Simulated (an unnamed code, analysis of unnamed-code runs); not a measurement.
# U centre (hydride ion on a halide site) in LiF: local vibrational mode against experiment

Aim: the local vibrational mode of the U centre (hydride ion on a halide site) in LiF, to be set beside the measurement. Set-up: r2SCAN, 64-site cell, r2SCAN lattice, 500 eV, k: the single point 1/4 1/4 1/4. The model is a cell of 64 host atoms with 1 F taken out and 1 H put in. The frequencies come from force constants among the defect atom and its neighbours, with the masses of the isotopes named. A meta-GGA costs about twice a GGA and mends lattice constants and part of the gap.

**The experiment.** Threefold local mode of H-: 1024 cm⁻¹, by infrared absorption (4.2-77 K) (quoted in “Electronic Absorption and Internal and External Vibrational Data of Atomic and Molecular Ions Doped in Alkali Halide Crystals (NSRDS-NBS 52)”, 1974, S. C. Jain, A. V. R. Warrier, S. K. Agarwal, quoting earlier work (1969)). Threefold local mode of D-: 746 cm⁻¹, by infrared absorption (4.2-77 K) (quoted in “Electronic Absorption and Internal and External Vibrational Data of Atomic and Molecular Ions Doped in Alkali Halide Crystals (NSRDS-NBS 52)”, 1974, S. C. Jain, A. V. R. Warrier, S. K. Agarwal, quoting earlier work (1969)).

Program: the unnamed code. Level of theory: plane-wave PAW DFT, r2SCAN; relaxation of all atoms of a defect supercell. Results are calculated unless marked as measured.

## (1) Set-up

The cell holds 64 atoms: 32 Li, 31 F and 1 H. Cell: a = 7.980 Å, b = 7.980 Å, c = 7.980 Å, α = 90.0°, β = 90.0°, γ = 90.0°. It derives from LiF (space group Fm-3m). Nearest the centre at fractional (0.250, 0.500, 0.500): H31 at 0.00 Å, Li12 at 1.99 Å, Li19 at 1.99 Å, Li25 at 1.99 Å, Li28 at 1.99 Å, Li27 at 1.99 Å, Li57 at 1.99 Å, F14 at 2.82 Å.

The host's primitive cell comes from a first run (plane-wave PAW DFT, r2SCAN; relaxation of the host's cell and atoms): vectors of 2.821, 2.821 and 2.821 Å. That is 7.94 Å³ an atom, 2.8 % under the diffraction cell's volume. The supercell is built on it.

## (2) Relaxation, charge 0

Every later number rests on the structure around the defect, so the atoms are relaxed at the host's lattice first.

The input, relax/input.yaml:

```yaml
relax:
  f_tol: 0.01
  max_steps: 80
  escape_saddle: false
crystal:
  lattice:
    - [7.97957509, 0.0, 0.0]
    - [0.0, 7.97957509, 0.0]
    - [0.0, 0.0, 7.97957509]
  atoms:
    - { symbol: Li, position: [0.0, 0.0, 0.0] }
    - { symbol: Li, position: [0.0, 0.25, 0.25] }
    - { symbol: Li, position: [0.25, 0.0, 0.25] }
    - { symbol: Li, position: [0.25, 0.25, 0.0] }
    - { symbol: F, position: [0.0, 0.0, 0.25] }
    - { symbol: F, position: [0.0, 0.25, 0.0] }
    - { symbol: F, position: [0.25, 0.0, 0.0] }
    - { symbol: F, position: [0.25, 0.25, 0.25] }
    - { symbol: Li, position: [0.0, 0.0, 0.5] }
    - { symbol: Li, position: [0.0, 0.25, 0.75] }
    - { symbol: Li, position: [0.25, 0.0, 0.75] }
    - { symbol: Li, position: [0.25, 0.25, 0.5] }
    - { symbol: F, position: [0.0, 0.0, 0.75] }
    - { symbol: F, position: [0.0, 0.25, 0.5] }
    - { symbol: F, position: [0.25, 0.0, 0.5] }
    - { symbol: F, position: [0.25, 0.25, 0.75] }
    - { symbol: Li, position: [0.0, 0.5, 0.0] }
    - { symbol: Li, position: [0.0, 0.75, 0.25] }
    - { symbol: Li, position: [0.25, 0.5, 0.25] }
    - { symbol: Li, position: [0.25, 0.75, 0.0] }
    - { symbol: F, position: [0.0, 0.5, 0.25] }
    - { symbol: F, position: [0.0, 0.75, 0.0] }
    - { symbol: F, position: [0.25, 0.5, 0.0] }
    - { symbol: F, position: [0.25, 0.75, 0.25] }
    - { symbol: Li, position: [0.0, 0.5, 0.5] }
    - { symbol: Li, position: [0.0, 0.75, 0.75] }
    - { symbol: Li, position: [0.25, 0.5, 0.75] }
    - { symbol: Li, position: [0.25, 0.75, 0.5] }
    - { symbol: F, position: [0.0, 0.5, 0.75] }
    - { symbol: F, position: [0.0, 0.75, 0.5] }
    - { symbol: H, position: [0.25, 0.5, 0.5] }
    - { symbol: F, position: [0.25, 0.75, 0.75] }
    - { symbol: Li, position: [0.5, 0.0, 0.0] }
    - { symbol: Li, position: [0.5, 0.25, 0.25] }
    - { symbol: Li, position: [0.75, 0.0, 0.25] }
    - { symbol: Li, position: [0.75, 0.25, 0.0] }
    - { symbol: F, position: [0.5, 0.0, 0.25] }
    - { symbol: F, position: [0.5, 0.25, 0.0] }
    - { symbol: F, position: [0.75, 0.0, 0.0] }
    - { symbol: F, position: [0.75, 0.25, 0.25] }
    - { symbol: Li, position: [0.5, 0.0, 0.5] }
    - { symbol: Li, position: [0.5, 0.25, 0.75] }
    - { symbol: Li, position: [0.75, 0.0, 0.75] }
    - { symbol: Li, position: [0.75, 0.25, 0.5] }
    - { symbol: F, position: [0.5, 0.0, 0.75] }
    - { symbol: F, position: [0.5, 0.25, 0.5] }
    - { symbol: F, position: [0.75, 0.0, 0.5] }
    - { symbol: F, position: [0.75, 0.25, 0.75] }
    - { symbol: Li, position: [0.5, 0.5, 0.0] }
    - { symbol: Li, position: [0.5, 0.75, 0.25] }
    - { symbol: Li, position: [0.75, 0.5, 0.25] }
    - { symbol: Li, position: [0.75, 0.75, 0.0] }
    - { symbol: F, position: [0.5, 0.5, 0.25] }
    - { symbol: F, position: [0.5, 0.75, 0.0] }
    - { symbol: F, position: [0.75, 0.5, 0.0] }
    - { symbol: F, position: [0.75, 0.75, 0.25] }
    - { symbol: Li, position: [0.5, 0.5, 0.5] }
    - { symbol: Li, position: [0.5, 0.75, 0.75] }
    - { symbol: Li, position: [0.75, 0.5, 0.75] }
    - { symbol: Li, position: [0.75, 0.75, 0.5] }
    - { symbol: F, position: [0.5, 0.5, 0.75] }
    - { symbol: F, position: [0.5, 0.75, 0.5] }
    - { symbol: F, position: [0.75, 0.5, 0.5] }
    - { symbol: F, position: [0.75, 0.75, 0.75] }
basis:
  ecutwfc: 500
  xc_grid: 2
hamiltonian:
  xc: r2scan
kpoints:
  mp_grid: { grid: [1, 1, 1], shift: [0.25, 0.25, 0.25] }
scf:
  occupations: { method: fermi_dirac, width: 0.01 }
  max_iter: 120
output:
  forces: true
checkpoint:
  write: "../relax.run"
  compress: false
  write_wavefunctions: true
  write_every: 100000
```

The run is started by

```console
dft run input.yaml --threads 2 --pin off --max-ram 3768MiB --backend cpu --events-out ev --progress --plain --runs-dir out
```

Numbers of over 12 decimals in the logs are rounded to 6 here.

The program printed:

```text
[... repeated set-up lines and file paths are left out, and long positions are rounded to six places ...]
Engine: dft, x86_64-unknown-linux-gnu
Pseudopotentials: kind: paw
Pseudopotential: Li, paw, valence charge 3, recommended cutoff 500 eV (meta_gga), Li.paw
Pseudopotential: F, paw, valence charge 7, recommended cutoff 500 eV (meta_gga), F.paw
Pseudopotential: H, paw, valence charge 1, recommended cutoff 500 eV (meta_gga), H.paw
Functional definition: r2SCAN
  parameter k0 = 0.174
  parameter k1 = 0.065
  parameter a1 = 4.9479
  exchange = r2scan_x(k0 = k0, k1 = k1, a1 = a1)
  correlation = r2scan_c
Crystal: 64 atoms, lattice volume = 508.088 Å³
Basis set: ecut = 500 eV, 12965 PW (Γ), exchange–correlation on 120×120×120 points (8 copies of the dense FFT grid, shifted against one another)
Bands: 221, of which v1, the nominal top of the filled ones, is band 157 counted from 1 (156 counted from 0)
Symmetry: 12 space group operations
k-points: 1
Non-local potential: Li, projectors of the file, l = 0: 3, l = 1: 2, l = 2: 1
Non-local potential: F, projectors of the file, l = 0: 2, l = 1: 2, l = 2: 1
Non-local potential: H, projectors of the file, l = 0: 2, l = 1: 1
PAW form: soft (Blöchl's): semilocal exchange-correlation on the pseudo side does not see the compensation charge
PAW frozen core: F, regenerated for the run's functional (the file was generated under x = pbe(κ = 0.804, μ = 0.219515), c = pbe(β = 0.066725))
PAW one-centre angular grid: Li, 302 points (default); XC on 327 of its mesh's 2665 points in the sphere
PAW one-centre angular grid: F, 302 points (default); XC on 160 Gauss nodes
PAW one-centre angular grid: H, 302 points (default); XC on 160 Gauss nodes
Initial density: superposition of atomic densities (neutral atoms: chi_scale 0, normalization atom), corrected by the library's trained network
Initial wavefunctions: pseudopotential atomic-orbital guess
Functional: x = r2scan, c = r2scan; τ floored in thin density (d = 2e-4 eV/Å³)
SCF iter   1: F=—  HF=-31788.816822 eV  |F-HF|=—  |Δ(HF+E_count)|=         —  Δρ=7.33e-3  dr2=2.41e-1  dr2_τ=1.06e0  ethr=1.77e-3  ⟨swp⟩=6.0  Hψ=966  notcnv=0  defer=24
preconditioner: auto → Resta (q_TF=auto, 2.518 Å⁻¹)  ε∞=2.4  [insulator: Δε(μ)=8.536 eV  Ē_g=21.915 eV  σ=0.010 eV  W_gap=1.00  n_scr=146 (ndim 8)  ℏωp=26.0 eV  f_vac=0.000  D(μ)=0.00/eV (n_scr^D=0)  ε∞_Penn≈2.4]
SCF iter   2: F=—  HF=-31790.179994 eV  |F-HF|=—  |Δ(HF+E_count)|=    1.36e0  Δρ=3.61e-3  dr2=2.85e-2  dr2_τ=6.46e-3  ethr=7.67e-5  ⟨swp⟩=3.0  Hψ=396  notcnv=0  defer=56
SCF iter   3: F=—  HF=-31790.180712 eV  |F-HF|=—  |Δ(HF+E_count)|=   7.18e-4  Δρ=1.26e-3  dr2=5.04e-3  dr2_τ=6.20e-4  ethr=9.08e-6  ⟨swp⟩=2.0  Hψ=173  notcnv=0  defer=56
SCF iter   4: F=—  HF=-31790.179885 eV  |F-HF|=—  |Δ(HF+E_count)|=   8.27e-4  Δρ=1.76e-4  dr2=6.56e-5  dr2_τ=1.56e-5  ethr=1.60e-6  ⟨swp⟩=2.0  Hψ=267  notcnv=0  defer=56
SCF iter   5: F=—  HF=-31790.179545 eV  |F-HF|=—  |Δ(HF+E_count)|=   3.40e-4  Δρ=3.96e-5  dr2=4.18e-6  dr2_τ=9.45e-7  ethr=2.09e-8  ⟨swp⟩=2.0  Hψ=279  notcnv=0  defer=56
SCF iter   6: F=-31790.179546 eV  HF=-31790.179547 eV  |F-HF|=4.02e-7  |Δ(HF+E_count)|=   1.36e-6  Δρ=1.49e-5  dr2=6.38e-7  dr2_τ=8.27e-8  ethr=7.96e-10  ⟨swp⟩=3.0  Hψ=521  notcnv=0
SCF 1 converged in 6 iterations: F = -31790.179546 eV  dr2 = 6.38e-7
  greatest PAW one-centre occupation: 0.999 electrons in one spin orbital (limit 2), on the Li atom at site 33 (counted from 0), in its partial waves of l = 0
relax step   1: F+E_penalty+E_count = -31790.17954611 eV  Δ(F+E_penalty+E_count) = +0.000e0 eV  max|allowed force component| = 4.341e-2 eV/Å  Δτ_max = 0.0000 Å  (6 SCF iters, dr2 threshold 2.50e-6 eV, accepted)
[... the SCF cycles and remarks between the steps are left out from here to the last step ...]
relax step   2: F+E_penalty+E_count = -31790.18021670 eV  Δ(F+E_penalty+E_count) = -6.706e-4 eV  max|allowed force component| = 2.366e-2 eV/Å  Δτ_max = 0.0032 Å  (5 SCF iters, dr2 threshold 1.18e-7 eV, accepted)
SCF iter   1: F=—  HF=-31790.180573 eV  |F-HF|=—  |Δ(HF+E_count)|=         —  Δρ=3.80e-4  dr2=3.98e-4  dr2_τ=2.50e-3  ethr=1.32e-6  ⟨swp⟩=5.0  Hψ=555  notcnv=0  defer=56
SCF iter   2: F=—  HF=-31790.181036 eV  |F-HF|=—  |Δ(HF+E_count)|=   4.63e-4  Δρ=2.11e-4  dr2=1.36e-4  dr2_τ=1.39e-5  ethr=1.27e-7  ⟨swp⟩=2.0  Hψ=381  notcnv=0  defer=56
SCF iter   3: F=—  HF=-31790.181082 eV  |F-HF|=—  |Δ(HF+E_count)|=   4.58e-5  Δρ=4.85e-5  dr2=6.83e-6  dr2_τ=9.49e-7  ethr=4.33e-8  ⟨swp⟩=2.0  Hψ=259  notcnv=0  defer=56
SCF iter   4: F=—  HF=-31790.180692 eV  |F-HF|=—  |Δ(HF+E_count)|=   3.90e-4  Δρ=1.78e-5  dr2=9.92e-7  dr2_τ=9.29e-8  ethr=2.18e-9  ⟨swp⟩=2.0  Hψ=280  notcnv=0  defer=56
SCF iter   5: F=—  HF=-31790.180692 eV  |F-HF|=—  |Δ(HF+E_count)|=   2.46e-7  Δρ=6.79e-6  dr2=1.34e-7  dr2_τ=2.85e-8  ethr=3.16e-10  ⟨swp⟩=2.0  Hψ=296  notcnv=0  defer=56
SCF iter   6: F=-31790.180692 eV  HF=-31790.180692 eV  |F-HF|=1.85e-9  |Δ(HF+E_count)|=   6.72e-9  Δρ=2.86e-6  dr2=1.78e-8  dr2_τ=2.42e-9  ethr=3.18e-11  ⟨swp⟩=3.0  Hψ=513  notcnv=0
SCF 3 converged in 6 iterations: F = -31790.180692 eV  dr2 = 1.78e-8
relax step   3: F+E_penalty+E_count = -31790.18069185 eV  Δ(F+E_penalty+E_count) = -4.751e-4 eV  max|allowed force component| = 2.812e-3 eV/Å  Δτ_max = 0.0051 Å  (6 SCF iters, accepted)
NSCF: frozen V_eff on 1 k-points
the band table was solved once a step of the walk had ended and its energy, with any forces and stress, was formed, with the checks that follow a solve (974 applications of the Hamiltonian). They found nothing against the state; [...]
iter 1 solved again at ethr=5.67e-12 eV; its pass at ethr=3.10e-3 eV (dr2=1.78e-8 eV) is discarded
SCF iter   1: F=—  HF=-31790.180692 eV  |F-HF|=—  |Δ(HF+E_count)|=         —  Δρ=2.86e-6  dr2=1.78e-8  dr2_τ=2.42e-9  ethr=5.67e-12  ⟨swp⟩=1.0  Hψ=617  notcnv=0
SCF iter   2: F=-31790.180692 eV  HF=-31790.180692 eV  |F-HF|=5.38e-10  |Δ(HF+E_count)|=   2.27e-9  Δρ=1.32e-6  dr2=3.66e-9  dr2_τ=3.09e-10  ethr=5.67e-12  ⟨swp⟩=3.0  Hψ=398  notcnv=0
SCF 4 converged in 2 iterations: F = -31790.180692 eV  dr2 = 3.66e-9
NSCF: frozen V_eff on 1 k-points
the band table was solved once a step of the walk had ended and its energy, with any forces and stress, was formed, with the checks that follow a solve (744 applications of the Hamiltonian). They found nothing against the state; [...]
SCF converged after 2 iterations
Free energy (F): -31790.180692 eV
Harris-Foulkes:  -31790.180692 eV  (|F-HF|=5.38e-10)
Internal energy: -31790.180692 eV  (E = F + TS)
E sigma→0 (E₀):  -31790.180692 eV
Fermi energy:    7.048441 eV
--- Per-component energies (eV) ---
  E_band       = -4032.200652
  E_kinetic    = 7245.919757
  E_local      = -20188.703889  (includes V_loc(G=0)·N_el)
  E_nonlocal   = 1198.643942
  E_hartree    = 7122.736287
  E_xc         = -2846.424800
  E_vxc        = -4162.315102  (∫ρ·V_xc dr)
  E_paw        = -7000.583789  (= ΣΔE_a)
  E_vpaw       = -2672.266410  (= ΣTr[D̂ρ^β])
  E_aug_tail   = 0.035216  (compensation charges beyond the density's cutoff)
  E_vtau       = 301.013310  (kinetic-family band-sum trace: ∫τ·v_τ [+ j·A + Jᵃ·Aᵃ] dr)
  E_ewald      = -17320.830278
  E_core_change = -0.973137  (= ΣΔE_core)
  E_smearing   = -0.000000  (= −TS)
  E_closure    = 0.000000  (closes the sum)
  Σ components = -31790.180692   (vs F -31790.180692, Δ=0.00e0)
--- Forces (eV/Å), atoms counted from 1 ---
  atom   1  Li    -0.00198372    -0.00002352    -0.00002352
  atom   2  Li     0.00109922     0.00109922     0.00109922
  [... 9 atoms left out ...]
  atom  12  Li    -0.00000213    -0.00005080    -0.00000213
  [... 1 atom left out ...]
  atom  14  F      0.00041234     0.00041234    -0.00000882
  [... 4 atoms left out ...]
  atom  19  Li    -0.00000213    -0.00000213    -0.00005080
  [... 4 atoms left out ...]
  atom  24  F      0.00000000    -0.00039783     0.00039783
  atom  25  Li    -0.00005080    -0.00000213    -0.00000213
  [... 1 atom left out ...]
  atom  27  Li     0.00000213     0.00000213     0.00005080
  atom  28  Li     0.00000213     0.00005080     0.00000213
  [... 1 atom left out ...]
  atom  30  F      0.00039783    -0.00039783     0.00000000
  atom  31  H      0.00000000     0.00000000     0.00000000
  [... 25 atoms left out ...]
  atom  57  Li     0.00005080     0.00000213     0.00000213
  [... 7 atoms left out ...]
  max |Σ_I F_I| component: 9.35e-19 eV/Å
--- Band table (eV) ---
  k-point 0: bands = ["-41.3549", "-41.3355", "-41.3355", "-41.3306", [... 213 left out ...] "20.0427", "20.0427", "20.1013", "20.1524"]
--- Relaxed structure (3 steps of the walk, 3 accepted, 0 SCFs on fresh bases) ---
  F+E_penalty+E_count = -31790.18069185 eV   max|allowed force component| = 2.812e-3 eV/Å
  atoms:
    - { symbol: Li, position: [5.056336690729727e-6, 1.9472034552139e-7, 1.9472034552139036e-7] }
    - { symbol: Li, position: [7.82623899713518e-5, 0.250078, 0.250078] }
    [... 9 atoms left out ...]
    - { symbol: Li, position: [0.249980, 0.248965, 0.499980] }
    [... 1 atom left out ...]
    - { symbol: F, position: [-0.000182, 0.249818, 0.499988] }
    [... 4 atoms left out ...]
    - { symbol: Li, position: [0.249980, 0.499980, 0.248965] }
    [... 4 atoms left out ...]
    - { symbol: F, position: [0.25, 0.750176, 0.249824] }
    - { symbol: Li, position: [-0.001035, 0.499980, 0.499980] }
    [... 1 atom left out ...]
    - { symbol: Li, position: [0.250020, 0.500020, 0.751035] }
    - { symbol: Li, position: [0.250020, 0.751035, 0.500020] }
    [... 1 atom left out ...]
    - { symbol: F, position: [-0.000176, 0.750176, 0.5] }
    - { symbol: H, position: [0.25, 0.5, 0.5] }
    [... 25 atoms left out ...]
    - { symbol: Li, position: [0.501035, 0.500020, 0.500020] }
    [... 7 atoms left out ...]
```

Wall time 32 s (2 threads of Intel Xeon Platinum 8259CL at 2.50GHz (Skylake/Cascade Lake), shared host); peak memory 1.3 GiB.

(Part 1 of 2 ends here.)

[Logs are printed without paths, hosts, clocks, repeated set-up lines and the standing remarks that a program may print on its own settings, such as how far it seeks lower states.]

[Hosts, paths, dates, database ids (printed as entryN), source tags and the programs' standing remarks are cut or masked in the printed files.]

[For some hosts the program warned that the k-mesh of the response run may be too coarse for force constants and the static dielectric constant; such warnings are not shown here.]
